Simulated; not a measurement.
# CuSe: one crystal by all-electron and frozen-core methods, part 2 of 3

The same cell of CuSe is computed with LAPW, all electrons, PAW on the default files and datasets made for this crystal, to set the results side by side. The cell is first relaxed from a guess with PAW; it needn't be the stable phase of this composition.

DFT PBE; a cell built from a prototype (wurtzite type), not taken from measurement. «Crystal datasets» are all-electron PAW datasets made for this crystal. Earlier steps stand in the parts before.

**3. LAPW, all electrons**

input.yaml

```yaml
crystal:
  lattice:
    - [3.8127338858, 0.0, 0.0]
    - [-1.9063669429, 3.301924403, 0.0]
    - [0.0, 0.0, 6.6027996148]
  atoms:
    - { symbol: Cu, position: [0.3333333333, 0.6666666667, 0.0080084877] }
    - { symbol: Cu, position: [0.6666666667, 0.3333333333, 0.5080084877] }
    - { symbol: Se, position: [0.3333333333, 0.6666666667, 0.3679915123] }
    - { symbol: Se, position: [0.6666666667, 0.3333333333, 0.8679915123] }
kpoints:
  mp_grid: { grid: [10, 10, 5] }
  band_path:
    path:
      - [0.0, 0.0, 0.0]
      - [0.5, 0.0, 0.0]
      - [0.3333333333, 0.3333333333, 0.0]
      - [0.0, 0.0, 0.0]
      - [0.0, 0.0, 0.5]
      - [0.5, 0.0, 0.5]
      - [0.3333333333, 0.3333333333, 0.5]
      - [0.0, 0.0, 0.5]
      - [0.5, 0.0, 0.5]
    npoints: 14
scf:
  occupations: { method: fermi_dirac, width: 0.08 }
hamiltonian:
  xc: pbe
  pseudopotentials: { kind: all_electron, lapw: { basis_error: 0.001 } }
output:
  forces: true
  stress: true
  eigenvalues: true
  fatbands: true
  populations: true
  dos: { projected: true, de: 0.2, e_range: [-14, 8] }
```

On the command line:

```bash
dft run input.yaml --threads 1 --pin off --max-ram 3072MiB --backend cpu --events-out ev --progress --plain --runs-dir out
```

The log of the run:

```text
Cu: projections on atomic orbitals take those of the free atom 1s2 2s2 2p6 3s2 3p6 3d10 4s1, of charge +0.00 (hamiltonian.pseudopotentials.projection_atoms)
Se: projections on atomic orbitals take those of the free atom 1s2 2s2 2p6 3s2 3p6 3d10 4s2 4p4, of charge +0.00 (hamiltonian.pseudopotentials.projection_atoms)
LAPW: plane waves up to 9.411 Å⁻¹, error target 1.0e-3 eV per atom; small_component_spin mean_spin; Cu in spheres of 1.206 Å, 19 of its electrons in bands, Dirac shells []; Se in spheres of 1.171 Å, 24 of its electrons in bands, Dirac shells []
Engine: dft
Pseudopotentials: kind: all_electron
Pseudopotential: Cu, LAPW, valence charge 19, Koelling and Harmon's equation, gaussian nucleus
Pseudopotential: Se, LAPW, valence charge 24, Koelling and Harmon's equation, gaussian nucleus
Functional definition: PBE
  parameter kappa = 0.804
  parameter beta = 0.06672455060314922
  exchange = pbe_x(kappa = kappa, mu = beta*pi^2/3)
  correlation = pbe_c(beta = beta)
Crystal: 4 atoms, lattice volume = 83.125 Å³
Basis set: ecut = 337.45989984788196 eV, 1159 PW (Γ), exchange–correlation at level 2
Bands: 52, of which v1, the nominal top of the filled ones, is band 43 counted from 1 (42 counted from 0)
Symmetry: 12 space group operations
Space group: P63mc (ITA 186), of the structure as read, at distance tolerance 4.4e-5 Å
k-points: 42 of 500 (time reversal used)
Non-local potential: Cu, projectors of the file, none
Non-local potential: Se, projectors of the file, none
Initial density: superposition of atomic densities (chi_scale 0.1, normalization cell, long waves kept (reshape's long-wave potential 0.00 eV rms))
Initial wavefunctions: plane waves of lowest kinetic energy (no species holds an atomic orbital)
Functional: x = pbe(κ = 0.804, μ = 0.2195149727645171), c = pbe(β = 0.06672455060314922)
iter 1 solved again at ethr=4.49e-3 eV; its pass at ethr=1.00e-1 eV (dr2=3.87e0 eV) is discarded
SCF iter   1: F=—  HF=-222323.111657 eV  |F-HF|=—  |Δ(HF+E_count)|=         —  Δρ=5.67e-2  dr2=3.87e0  ethr=4.49e-3  ⟨swp⟩=2.0  Hψ=13626  notcnv=0
preconditioner: auto → LDOS  [metal: Δε(μ)=0.017 eV  Ē_g=9.415 eV  σ=0.080 eV  W_gap=0.05  n_scr=34 (ndim 8)  ℏωp=23.7 eV  f_vac=0.170  D(μ)=4.55/eV (n_scr^D=36)  β→1.0]
SCF iter   2: F=—  HF=-222320.836152 eV  |F-HF|=—  |Δ(HF+E_count)|=    2.28e0  Δρ=3.19e-2  dr2=1.41e0  ethr=4.49e-3  ⟨swp⟩=2.0  Hψ=6466  notcnv=0
SCF iter   3: F=—  HF=-222320.641777 eV  |F-HF|=—  |Δ(HF+E_count)|=   1.94e-1  Δρ=1.33e-2  dr2=2.35e-1  ethr=1.63e-3  ⟨swp⟩=2.2  Hψ=6433  notcnv=0
iter 4 solved again at ethr=1.10e-5 eV; its pass at ethr=2.73e-4 eV (dr2=9.44e-3 eV) is discarded
SCF iter   4: F=—  HF=-222320.408105 eV  |F-HF|=—  |Δ(HF+E_count)|=   2.34e-1  Δρ=3.03e-3  dr2=9.42e-3  ethr=1.10e-5  ⟨swp⟩=2.0  Hψ=10826  notcnv=0
SCF iter   5: F=—  HF=-222320.407793 eV  |F-HF|=—  |Δ(HF+E_count)|=         —  Δρ=7.41e-4  dr2=3.43e-4  ethr=1.10e-5  ⟨swp⟩=2.0  Hψ=6090  notcnv=0
the basis was enlarged: its passes take 133.0 KiB over the memory plan, 1 of 1 planned eigensolver slots
SCF iter   6: F=—  HF=-222320.406939 eV  |F-HF|=—  |Δ(HF+E_count)|=   8.54e-4  Δρ=3.31e-4  dr2=6.47e-5  ethr=3.98e-7  ⟨swp⟩=2.0  Hψ=6076  notcnv=0
SCF iter   7: F=—  HF=-222320.406990 eV  |F-HF|=—  |Δ(HF+E_count)|=   5.07e-5  Δρ=6.05e-5  dr2=2.76e-6  ethr=7.52e-8  ⟨swp⟩=3.0  Hψ=6308  notcnv=0
SCF iter   8: F=-222320.406992 eV  HF=-222320.406992 eV  |F-HF|=1.33e-8  |Δ(HF+E_count)|=   2.18e-6  Δρ=7.85e-6  dr2=5.51e-8  ethr=3.21e-9  ⟨swp⟩=3.0  Hψ=6550  notcnv=0
SCF 1 converged in 8 iterations: F = -222320.406992 eV  dr2 = 5.51e-8
NSCF: frozen V_eff on 113 k-points
SCF converged after 8 iterations
Free energy (F): -222320.406992 eV
Harris-Foulkes:  -222320.406992 eV  (|F-HF|=1.33e-8)
Internal energy: -222320.341155 eV  (E = F + TS)
E sigma→0 (E₀):  -222320.374073 eV
Entropy (-TS):   -0.065837 eV (-16.459 meV/atom)
Fermi energy:    8.896186 eV
--- Per-component energies (eV) ---
  E_band       = -4195.254071
  E_kinetic    = 227001.957522
  E_xc         = -8471.157922
  E_electrostatic = -440851.140755  (all electrons and nuclei)
  E_smearing   = -0.065837  (= −TS)
  E_closure    = 0.000000  (closes the sum)
  E_atoms      = -222305.408928  (free atoms, spherical and without spin; not in F)
  Σ components = -222320.406992   (vs F -222320.406992, Δ=0.00e0)
  Basis errors (estimates in eV, not in F): energy 4.4e-4 per atom: plane waves 4.0e-4 (2.3e-4 summed), levels above the bands 9.5e-54, relativity 9.0e-8, radial functions 4.2e-5, core shells 1.4e-10; eigenvalues (radial functions only) 1.0e-6; not estimated: angular momenta, meshes, grids; target (lapw.basis_error) 1.0e-3; muffin-tin radii Cu 1.206 Å, Se 1.171 Å
--- Forces (eV/Å), atoms counted from 1 ---
  atom   1  Cu    -0.00000000    -0.00000000    -0.00035406
  atom   2  Cu     0.00000000     0.00000000    -0.00035406
  atom   3  Se    -0.00000000    -0.00000000     0.00033711
  atom   4  Se     0.00000000     0.00000000     0.00033711
  max |Σ_I F_I| component: 3.39e-5 eV/Å
--- Stress (GPa, compression-positive) ---
        0.026988      -0.000000       0.000000
       -0.000000       0.026988      -0.000000
        0.000000      -0.000000       0.031691
  P = ⅓ Tr σ = 0.0286 GPa (0.286 kbar)
--- Band table (eV; the first three rows and the last of 42) ---
  k-point 0: bands = ["-198.8545", "-198.8545", "-138.3318", "-138.3318", "-138.3318", "-138.3318", "-138.2990", "-138.2990", "-103.3866", "-103.3866", "-60.7686", "-60.7686", "-60.7685", "-60.7685", "-60.7547", "-60.7545", "-38.5469", "-38.5469", "-38.5469", "-38.5469", "-38.5214", "-38.5214", "-38.5212", "-38.5212", "-38.5165", "-38.5164", "-4.7082", "-3.9322", "3.6715", "5.1180", "5.3251", "5.3251", "5.4932", "5.4932", "6.4536", "6.4536", "6.5654", "6.5654", "6.5947", "9.1643", "9.1643", "9.9163", "10.1861", "10.1861", "11.5185", "13.1415", "15.5475", "16.0380", "16.0380", "17.3476", "17.3476", "18.6175"]
  k-point 1: bands = ["-198.8545", "-198.8545", "-138.3318", "-138.3318", "-138.3318", "-138.3318", "-138.2990", "-138.2990", "-103.3866", "-103.3866", "-60.7686", "-60.7686", "-60.7685", "-60.7685", "-60.7547", "-60.7545", "-38.5469", "-38.5469", "-38.5469", "-38.5469", "-38.5214", "-38.5214", "-38.5212", "-38.5212", "-38.5165", "-38.5164", "-4.6441", "-4.0187", "3.8393", "5.0076", "5.3367", "5.3367", "5.4718", "5.4718", "6.4676", "6.4676", "6.5588", "6.5588", "6.7486", "9.1257", "9.2535", "9.2535", "10.0781", "10.0781", "12.3132", "13.1843", "15.4708", "16.1038", "16.1038", "17.1312", "17.1312", "18.0536"]
  k-point 2: bands = ["-198.8545", "-198.8545", "-138.3318", "-138.3318", "-138.3318", "-138.3318", "-138.2990", "-138.2990", "-103.3866", "-103.3866", "-60.7686", "-60.7686", "-60.7686", "-60.7686", "-60.7546", "-60.7545", "-38.5469", "-38.5469", "-38.5469", "-38.5469", "-38.5213", "-38.5213", "-38.5213", "-38.5213", "-38.5164", "-38.5164", "-4.4678", "-4.2304", "4.2484", "4.6934", "5.3709", "5.3709", "5.4221", "5.4221", "6.5014", "6.5014", "6.5367", "6.5367", "7.2270", "8.0467", "9.4939", "9.4939", "9.8076", "9.8076", "13.1397", "13.2711", "15.7596", "16.3235", "16.3235", "16.6999", "16.6999", "16.8492"]
  k-point 41: bands = ["-198.8545", "-198.8545", "-138.3318", "-138.3318", "-138.3318", "-138.3318", "-138.2990", "-138.2990", "-103.3866", "-103.3866", "-60.7688", "-60.7688", "-60.7688", "-60.7687", "-60.7546", "-60.7545", "-38.5467", "-38.5467", "-38.5466", "-38.5466", "-38.5215", "-38.5215", "-38.5214", "-38.5213", "-38.5161", "-38.5161", "-3.6028", "-3.5679", "4.1812", "4.1953", "4.9032", "4.9237", "5.6239", "5.6251", "6.4121", "6.4499", "6.6079", "6.6117", "6.8196", "6.8732", "7.2150", "7.5912", "8.1768", "8.3662", "13.8333", "14.0144", "14.8556", "16.0816", "17.2414", "17.4051", "18.8507", "18.9320"]
--- Löwdin populations: 4 sites ---
  site symbol       q [e]
     0     Cu     28.2812
     1     Cu     28.2812
     2     Se     34.5524
     3     Se     34.5524
  spilling = 0.002640 (of n_electrons = 126.000000)
```

It took 3.1 min on 1 thread of Arm Neoverse V2, shared host; peak memory 0.57 GiB.

This run gives: pressure 0.03 GPa; no gap.

At the corners of the path (eV, zero at the Fermi level):

```
point  band 40  band 41  band 42  band 43  band 44  band 45  band 46
    Γ     0.27     0.27     1.02     1.29     1.29     2.62     4.25
    M    -2.07    -1.84    -1.24    -0.65     0.31     4.52     4.76
    K    -1.88    -1.88    -1.13    -1.13    -0.78     4.30     6.87
    Γ     0.27     0.27     1.02     1.29     1.29     2.62     4.25
    A    -1.30     0.75     0.75     0.75     0.75     4.37     4.37
    L    -2.20    -0.77    -0.77    -0.49    -0.49     3.94     3.94
    H    -2.06    -1.56    -1.56    -0.56    -0.56     4.94     4.94
    A    -1.30     0.75     0.75     0.75     0.75     4.37     4.37
    L    -2.20    -0.77    -0.77    -0.49    -0.49     3.94     3.94
```

States per cell in windows of 1 eV (zero at the Fermi level; grid of 0.20 eV, so sharp peaks spill over the borders):

```
from  to  total  Cu 3d  Se 4p
 -10  -9   0.00   0.00   0.00
  -9  -8   0.00   0.00   0.00
  -8  -7   0.00   0.00   0.00
  -7  -6   0.00   0.00   0.00
  -6  -5   0.01   0.00   0.01
  -5  -4   3.78   0.67   2.41
  -4  -3   8.20   4.64   3.42
  -3  -2   8.75   8.54   0.09
  -2  -1   4.90   3.53   1.07
  -1   0   4.11   1.69   2.20
   0   1   2.09   0.67   1.34
   1   2   0.15   0.04   0.10
   2   3   0.00   0.00   0.00
   3   4   0.10   0.00   0.01
   4   5   2.15   0.02   0.26
```

**4. PAW on the default files**

Edit input.yaml of step 3 so:

```diff
@@ -28,3 +28,3 @@
   xc: pbe
-  pseudopotentials: { kind: all_electron, lapw: { basis_error: 0.001 } }
+  pseudopotentials: { kind: paw }
 output:
@@ -33,4 +33,9 @@
   eigenvalues: true
-  fatbands: true
+  efg: { contact_densities: true }
   populations: true
+  bader: true
   dos: { projected: true, de: 0.2, e_range: [-14, 8] }
+  write_density: true
+  write_potential: true
+  elf: true
+  volumetric_format: npy
```

On the command line:

```bash
dft run input.yaml --threads 1 --pin off --max-ram 3072MiB --backend cpu --events-out ev --progress --plain --runs-dir out
```

The log of the run:

```text
[... 9 set-up lines as earlier in the session ...]
Crystal: 4 atoms, lattice volume = 83.125 Å³
Basis set: ecut = 420 eV, 1631 PW (Γ), exchange–correlation on 54×54×90 points (8 copies of the dense FFT grid, shifted against one another)
Bands: 42, of which v1, the nominal top of the filled ones, is band 35 counted from 1 (34 counted from 0)
[... 2 set-up lines as earlier in the session ...]
k-points: 42 of 500 (time reversal used)
[... 8 set-up lines as earlier in the session ...]
SCF iter   1: F=—  HF=-24189.001004 eV  |F-HF|=—  |Δ(HF+E_count)|=         —  Δρ=2.18e-3  dr2=3.67e-3  ethr=1.77e-3  ⟨swp⟩=5.4  Hψ=6378  notcnv=0  defer=12
preconditioner: auto → LDOS  [metal: Δε(μ)=0.025 eV  Ē_g=9.438 eV  σ=0.080 eV  W_gap=0.08  n_scr=22 (ndim 8)  ℏωp=23.7 eV  f_vac=0.136  D(μ)=3.10/eV (n_scr^D=22)  β→1.0]
SCF iter   2: F=—  HF=-24189.000982 eV  |F-HF|=—  |Δ(HF+E_count)|=   2.13e-5  Δρ=4.40e-4  dr2=1.52e-4  ethr=5.24e-6  ⟨swp⟩=2.3  Hψ=3297  notcnv=0  defer=38
SCF iter   3: F=—  HF=-24189.001046 eV  |F-HF|=—  |Δ(HF+E_count)|=   6.37e-5  Δρ=7.77e-4  dr2=3.27e-4  ethr=2.17e-7  ⟨swp⟩=2.0  Hψ=3174  notcnv=0  defer=38
SCF iter   4: F=—  HF=-24189.000986 eV  |F-HF|=—  |Δ(HF+E_count)|=   5.99e-5  Δρ=1.84e-4  dr2=1.61e-5  ethr=2.17e-7  ⟨swp⟩=2.0  Hψ=3153  notcnv=0  defer=38
SCF iter   5: F=—  HF=-24189.000974 eV  |F-HF|=—  |Δ(HF+E_count)|=   1.18e-5  Δρ=6.59e-5  dr2=3.24e-6  ethr=2.30e-8  ⟨swp⟩=2.0  Hψ=3148  notcnv=0  defer=38
SCF iter   6: F=—  HF=-24189.000974 eV  |F-HF|=—  |Δ(HF+E_count)|=   2.39e-7  Δρ=2.52e-5  dr2=3.98e-7  ethr=4.62e-9  ⟨swp⟩=1.7  Hψ=1873  notcnv=0  defer=38
SCF iter   7: F=-24189.000974 eV  HF=-24189.000974 eV  |F-HF|=2.32e-8  |Δ(HF+E_count)|=   3.88e-8  Δρ=6.60e-6  dr2=2.35e-8  ethr=1.43e-10  ⟨swp⟩=11.8  Hψ=12760  notcnv=0
SCF 1 converged in 7 iterations: F = -24189.000974 eV  dr2 = 2.35e-8
NSCF: frozen V_eff on 113 k-points
SCF converged after 7 iterations
Free energy (F): -24189.000974 eV
Harris-Foulkes:  -24189.000974 eV  (|F-HF|=2.32e-8)
Internal energy: -24188.935176 eV  (E = F + TS)
E sigma→0 (E₀):  -24188.968075 eV
Entropy (-TS):   -0.065798 eV (-16.449 meV/atom)
Fermi energy:    8.593489 eV
--- Per-component energies (eV) ---
  E_band       = -1761.060551
  E_kinetic    = 833.003945
  E_local      = -15492.538894  (includes V_loc(G=0)·N_el)
  E_nonlocal   = -407.552633
  E_hartree    = 7100.180948
  E_xc         = -385.032038
  E_vxc        = -424.210878  (∫ρ·V_xc dr)
  E_paw        = -7150.965941  (= ΣΔE_a)
  E_vpaw       = -470.140194  (= ΣTr[D̂ρ^β])
  E_aug_tail   = -0.000654  (compensation charges beyond the density's cutoff)
  E_ewald      = -8686.029911
  E_smearing   = -0.065798  (= −TS)
  E_closure    = 0.000000  (closes the sum)
  Σ components = -24189.000974   (vs F -24189.000974, Δ=0.00e0)
--- Forces (eV/Å), atoms counted from 1 ---
  atom   1  Cu     0.00000000    -0.00000000    -0.00017382
  atom   2  Cu     0.00000000     0.00000000    -0.00017382
  atom   3  Se    -0.00000000     0.00000000     0.00019676
  atom   4  Se    -0.00000000    -0.00000000     0.00019676
  max |Σ_I F_I| component: 4.59e-5 eV/Å
--- Stress (GPa, compression-positive) ---
        0.008407      -0.000000       0.000000
       -0.000000       0.008407      -0.000000
        0.000000      -0.000000       0.003294
  P = ⅓ Tr σ = 0.0067 GPa (0.067 kbar)
--- PAW observables at the nuclei: V_zz in 10²¹ V/m², potentials from the cell's mean, atoms counted from 1 ---
  atom   1  Cu V_zz =    -1.696200   η = 0.0000   by run symmetry: allowed
            electrostatic potential = -3754.400078 V   contact ρ = 147558.528915 e/Å³
  atom   2  Cu V_zz =    -1.696200   η = 0.0000   by run symmetry: allowed
            electrostatic potential = -3754.400078 V   contact ρ = 147558.528915 e/Å³
  atom   3  Se V_zz =    -6.417740   η = 0.0000   by run symmetry: allowed
            electrostatic potential = -4709.797795 V   contact ρ = 262880.562125 e/Å³
  atom   4  Se V_zz =    -6.417740   η = 0.0000   by run symmetry: allowed
            electrostatic potential = -4709.797795 V   contact ρ = 262880.562125 e/Å³
--- Band table (eV; the first three rows and the last of 42) ---
  k-point 0: bands = ["-103.6917", "-103.6916", "-61.0719", "-61.0719", "-61.0719", "-61.0719", "-61.0574", "-61.0572", "-38.8428", "-38.8428", "-38.8428", "-38.8428", "-38.8161", "-38.8161", "-38.8159", "-38.8159", "-38.8109", "-38.8108", "-5.0117", "-4.2348", "3.3685", "4.8151", "5.0216", "5.0216", "5.1896", "5.1896", "6.1497", "6.1497", "6.2613", "6.2613", "6.2907", "8.8617", "8.8617", "9.6148", "9.8842", "9.8842", "11.2160", "12.8397", "15.2439", "15.7331", "15.7331", "17.0427"]
  k-point 1: bands = ["-103.6916", "-103.6916", "-61.0719", "-61.0719", "-61.0719", "-61.0719", "-61.0574", "-61.0572", "-38.8428", "-38.8428", "-38.8428", "-38.8428", "-38.8161", "-38.8161", "-38.8159", "-38.8159", "-38.8109", "-38.8108", "-4.9475", "-4.3214", "3.5364", "4.7049", "5.0332", "5.0332", "5.1683", "5.1683", "6.1636", "6.1636", "6.2548", "6.2548", "6.4446", "8.8234", "8.9509", "8.9509", "9.7761", "9.7761", "12.0111", "12.8825", "15.1677", "15.7992", "15.7992", "16.8266"]
  k-point 2: bands = ["-103.6917", "-103.6916", "-61.0719", "-61.0719", "-61.0719", "-61.0719", "-61.0573", "-61.0573", "-38.8428", "-38.8428", "-38.8428", "-38.8428", "-38.8160", "-38.8160", "-38.8160", "-38.8160", "-38.8108", "-38.8108", "-4.7710", "-4.5333", "3.9458", "4.3909", "5.0675", "5.0675", "5.1185", "5.1185", "6.1973", "6.1973", "6.2327", "6.2327", "6.9232", "7.7435", "9.1915", "9.1915", "9.5055", "9.5055", "12.8374", "12.9690", "15.4573", "16.0191", "16.0191", "16.3955"]
  k-point 41: bands = ["-103.6916", "-103.6916", "-61.0722", "-61.0722", "-61.0721", "-61.0721", "-61.0573", "-61.0572", "-38.8426", "-38.8426", "-38.8425", "-38.8425", "-38.8162", "-38.8161", "-38.8161", "-38.8160", "-38.8105", "-38.8105", "-3.9048", "-3.8699", "3.8785", "3.8926", "4.6001", "4.6205", "5.3206", "5.3218", "6.1078", "6.1456", "6.3040", "6.3077", "6.5150", "6.5688", "6.9111", "7.2877", "7.8737", "8.0632", "13.5308", "13.7120", "14.5535", "15.7795", "16.9377", "17.1013"]
--- Löwdin populations: 4 sites ---
  site symbol       q [e]
     0     Cu     18.2910
     1     Cu     18.2910
     2     Se     16.5409
     3     Se     16.5409
  spilling = 0.004801 (of n_electrons = 70.000000)
--- Bader charges: 4 sites ---
  site symbol  charge [e]  shift [e]
     0     Cu      0.4324     0.0017
     1     Cu      0.4324     0.0017
     2     Se     -0.4324     0.0017
     3     Se     -0.4324     0.0017
  estimated error of the sums over rays = 4.0e-4 e
```

Wall time 69 s (1 thread of Arm Neoverse V2, shared host); peak memory 0.51 GiB.

Read from it: pressure 0.01 GPa; no gap; Vzz Cu1 -1.70 (η = 0.00), Se3 -6.42 (η = 0.00) (10²¹ V/m²).

```
atom  Bader charge (e)  basin volume (Å³)
 Cu1             +0.43              15.08
 Se3             -0.43              26.48
```

Density in a lattice plane of the grid's cell (edges 3.81 and 6.60 Å, at 0.333 of the third edge), which holds Cu and Se.

Values in e/Å³, 12 rows by 6 columns:
```
 0.29  0.16  0.29  1.59 16.53  1.83
 0.23  0.09  0.24  1.87 24.10  2.21
 0.12  0.04  0.12  0.55  1.32  0.55
 0.07  0.03  0.07  0.27  0.51  0.27
 0.11  0.06  0.11  0.99  8.53  1.11
 0.22  0.17  0.22  3.12 58.46  3.88
 0.29  0.34  0.29  0.69  4.20  0.75
 0.23  0.33  0.24  0.16  0.19  0.16
 0.12  0.17  0.12  0.06  0.05  0.06
 0.07  0.10  0.07  0.04  0.03  0.04
 0.11  0.15  0.11  0.11  0.13  0.11
 0.21  0.22  0.22  0.45  0.72  0.45
```
Columns run along the first of these edges and rows up along the second, over one cell in 6 and 12 even steps from the bottom left corner. Atoms in the plane (fractional): Cu at (0.67, 0.51), Se at (0.67, 0.87).

ELF in the same plane.

Values, 12 rows by 6 columns:
```
0.51 0.16 0.51 0.76 0.35 0.75
0.56 0.14 0.55 0.73 0.26 0.72
0.37 0.05 0.38 0.75 0.80 0.75
0.14 0.03 0.14 0.31 0.30 0.31
0.16 0.14 0.16 0.18 0.35 0.18
0.26 0.49 0.27 0.24 0.90 0.25
0.51 0.67 0.50 0.17 0.27 0.17
0.56 0.65 0.55 0.21 0.16 0.21
0.37 0.53 0.37 0.11 0.06 0.10
0.14 0.23 0.14 0.05 0.03 0.05
0.16 0.15 0.16 0.29 0.41 0.29
0.26 0.15 0.27 0.71 0.75 0.71
```
Columns run along the first of these edges and rows up along the second, over one cell in 6 and 12 even steps from the bottom left corner. Atoms in the plane (fractional): Cu at (0.67, 0.51), Se at (0.67, 0.87).

Both are smooth fields of the valence electrons: close to the nuclei they are not physical.

Outside the cores ELF peaks at 0.82 in the shell around Se, 0.9 Å from Se.

(Part 2 of 3 ends here.)
